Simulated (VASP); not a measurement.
# CdSe: gap renormalisation by q mesh

CdSe, P6_3mc (no. 186), 4 atoms in the cell. PBE, electron-phonon self-energy by perturbation theory (Fan-Migdal and Debye-Waller); PAW potentials Cd, Se (PBE set).

Variation: series of q meshes; Supercell: 2 × 2 × 1.

## Input

INCAR.step1:
```
SYSTEM = CdSe
ALGO = Normal
EDIFF = 1E-8
EDIFFG = -0.001
EFERMI = MIDGAP
ENCUT = 360
GGA = PE
IBRION = 2
ISIF = 3
ISMEAR = 0
LASPH = .TRUE.
LCHARG = .FALSE.
LREAL = .FALSE.
LWAVE = .FALSE.
NELM = 100
NSW = 60
PREC = Accurate
SIGMA = 0.01
```

INCAR.step2, as INCAR.step1 but for:
```
- EDIFFG = -0.001
- IBRION = 2
- ISIF = 3
- NSW = 60
+ LEPSILON = .TRUE.
```

INCAR.step3:
```
SYSTEM = CdSe
ALGO = Normal
EDIFF = 1E-6
EFERMI = MIDGAP
ELPH_POT_GENERATE = .TRUE.
ELPH_POT_LATTICE = 4.3803496785 0.0000000000 0.0000000000 -2.1901748393 3.7934940991 0.0000000000 0.0000000000 0.0000000000 7.1501886709
ENCUT = 360
GGA = PE
IBRION = 6
ISMEAR = 0
KPAR = 2
LASPH = .TRUE.
LCHARG = .FALSE.
LREAL = .FALSE.
LWAVE = .FALSE.
NELM = 100
NFREE = 2
NSW = 1
PHON_BORN_CHARGES = 2.28772 0.00000 0.00000 0.00000 2.28772 0.00000 0.00000 0.00000 2.40655 2.28772 0.00000 0.00000 0.00000 2.28772 0.00000 0.00000 0.00000 2.40655 -2.28772 0.00000 0.00000 0.00000 -2.28772 0.00000 0.00000 0.00000 -2.40655 -2.28772 0.00000 0.00000 0.00000 -2.28772 0.00000 0.00000 0.00000 -2.40655
PHON_DIELECTRIC = 10.36552 0.00000 0.00000 0.00000 10.36552 0.00000 0.00000 0.00000 10.07827
POTIM = 0.015
PREC = Accurate
SIGMA = 0.01
```

INCAR.step4:
```
SYSTEM = CdSe
PREC = Accurate ; ENCUT = 360
EDIFF = 1E-8 ; LREAL = .FALSE.
LASPH = .TRUE. ; LWAVE = .FALSE.
LCHARG = .FALSE. ; ALGO = Normal
NELM = 100 ; ISMEAR = 0
SIGMA = 0.01 ; EFERMI = MIDGAP
GGA = PE ; ELPH_MODE = RENORM
ELPH_IGNORE_IMAG_PHONONS = .TRUE. ; ELPH_SELFEN_TEMPS = 0
ELPH_SELFEN_DELTA = 0.01 ; KPAR = 8
ELPH_NBANDS = -2
```

KPOINTS.step1:
```
k-points
0
Gamma
  8 8 5
```

KPOINTS.step2:
```
k-points
0
Gamma
  9 9 5
```

KPOINTS.step3:
```
Automatic mesh
0
Gamma
  2 2 2
  0 0 0
```

KPOINTS.step4:
```
k-points
0
Gamma
  5 5 3
```

KPOINTS_ELPH.step4:
```
Automatic mesh
0
Gamma
  3 3 2
  0 0 0
```

KPOINTS_ELPH.step5:
```
Automatic mesh
0
Gamma
  4 4 2
  0 0 0
```

KPOINTS_ELPH.step6:
```
Automatic mesh
0
Gamma
  5 5 3
  0 0 0
```

KPOINTS_ELPH.step7:
```
Automatic mesh
0
Gamma
  7 7 4
  0 0 0
```

KPOINTS_ELPH.step8:
```
Automatic mesh
0
Gamma
  9 9 5
  0 0 0
```

POSCAR.step1:
```
CdSe
1.0
    4.3000000000      0.0000000000      0.0000000000
   -2.1500000000      3.7239092363      0.0000000000
    0.0000000000      0.0000000000      7.0200000000
Cd Se
2 2
Direct
    0.6666666667      0.3333333333      0.5000000000
    0.3333333333      0.6666666667      0.0000000000
    0.6666666667      0.3333333333      0.8850000000
    0.3333333333      0.6666666667      0.3850000000
```

POSCAR.step2:
```
Cd Se
 1.0000000000000000
     4.3803496785091092    0.0000000000000000   -0.0000000000000000
    -2.1901748392545546    3.7934940990762795    0.0000000000000000
     0.0000000000000000   -0.0000000000000000    7.1501886709056484
 Cd  Se
   2   2
Direct
  0.6666666667000031  0.3333333332999970  0.5046424055711591
  0.3333333332999970  0.6666666667000030  0.0046424055711591
  0.6666666667000031  0.3333333332999970  0.8803575944288387
  0.3333333332999970  0.6666666667000030  0.3803575944288389
```

POSCAR.step3:
```
Cd Se
 1.0000000000000000
     8.7606993570182183    0.0000000000000000    0.0000000000000000
    -4.3803496785091092    7.5869881981525591    0.0000000000000000
     0.0000000000000000    0.0000000000000000    7.1501886709056484
 Cd  Se
   8   8
Direct
  0.3333333333500016  0.1666666666499985  0.5046424055711591
  0.3333333333500016  0.6666666666499986  0.5046424055711591
  0.8333333333500017  0.1666666666499985  0.5046424055711591
  0.8333333333500017  0.6666666666499986  0.5046424055711591
  0.1666666666499985  0.3333333333500015  0.0046424055711591
  0.1666666666499985  0.8333333333500016  0.0046424055711591
  0.6666666666499985  0.3333333333500015  0.0046424055711591
  0.6666666666499985  0.8333333333500016  0.0046424055711591
  0.3333333333500016  0.1666666666499985  0.8803575944288387
  0.3333333333500016  0.6666666666499986  0.8803575944288387
  0.8333333333500017  0.1666666666499985  0.8803575944288387
  0.8333333333500017  0.6666666666499986  0.8803575944288387
  0.1666666666499985  0.3333333333500015  0.3803575944288389
  0.1666666666499985  0.8333333333500016  0.3803575944288389
  0.6666666666499985  0.3333333333500015  0.3803575944288389
  0.6666666666499985  0.8333333333500016  0.3803575944288389
```

Commands (each step's output is kept before the next begins):
```
cat potpaw_PBE.64/Cd/POTCAR potpaw_PBE.64/Se/POTCAR > POTCAR
cp INCAR.step1 INCAR
cp KPOINTS.step1 KPOINTS
cp POSCAR.step1 POSCAR
mpirun -np 8 vasp_std > vasp.out
cp CONTCAR POSCAR
cp INCAR.step2 INCAR
cp KPOINTS.step2 KPOINTS
cp POSCAR.step2 POSCAR
mpirun -np 8 vasp_std > vasp.out
cp INCAR.step3 INCAR
cp KPOINTS.step3 KPOINTS
cp POSCAR.step3 POSCAR
mpirun -np 8 vasp_std > vasp.out
cp CONTCAR_ELPH POSCAR
cp INCAR.step4 INCAR
cp KPOINTS.step4 KPOINTS
cp KPOINTS_ELPH.step4 KPOINTS_ELPH
mpirun -np 8 vasp_std > vasp.out
cp CONTCAR_ELPH POSCAR
cp KPOINTS_ELPH.step5 KPOINTS_ELPH
mpirun -np 8 vasp_std > vasp.out
cp CONTCAR_ELPH POSCAR
cp KPOINTS_ELPH.step6 KPOINTS_ELPH
mpirun -np 8 vasp_std > vasp.out
cp CONTCAR_ELPH POSCAR
cp KPOINTS_ELPH.step7 KPOINTS_ELPH
mpirun -np 8 vasp_std > vasp.out
cp CONTCAR_ELPH POSCAR
cp KPOINTS_ELPH.step8 KPOINTS_ELPH
mpirun -np 8 vasp_std > vasp.out
```

## Result

- Zero-point change of the fundamental gap on the finest mesh (meV): -13
- Zero-point change of the fundamental gap, extrapolated (meV): -15
- Zero-point change of the direct gap, extrapolated (meV): -15

Zero-point change of the gap by mesh:

| mesh | fundamental (meV) | direct (meV) |
|---|---|---|
| 3x3x2 | -9.7 | -9.7 |
| 4x4x2 | -9.5 | -9.5 |
| 5x5x3 | -10.6 | -10.6 |
| 7x7x4 | -11.6 | -11.6 |
| 9x9x5 | -12.6 | -12.6 |

Limits: Runs without spin-orbit coupling miss its shifts and splittings of the bands, which are large with heavy elements; the relaxation made the cell 6 % larger than the one given; points of the mesh where the interpolated phonons come out imaginary (near Gamma, with a small supercell) are skipped; the gap is that between points of the mesh, which can miss the true band edges, and the mesh isn't shown to be converged; the force constants come from a small supercell.

VASP 6.6.1 took 1084 s on 8 cores (Intel Xeon Platinum 8488C (Sapphire Rapids)), a shared host.
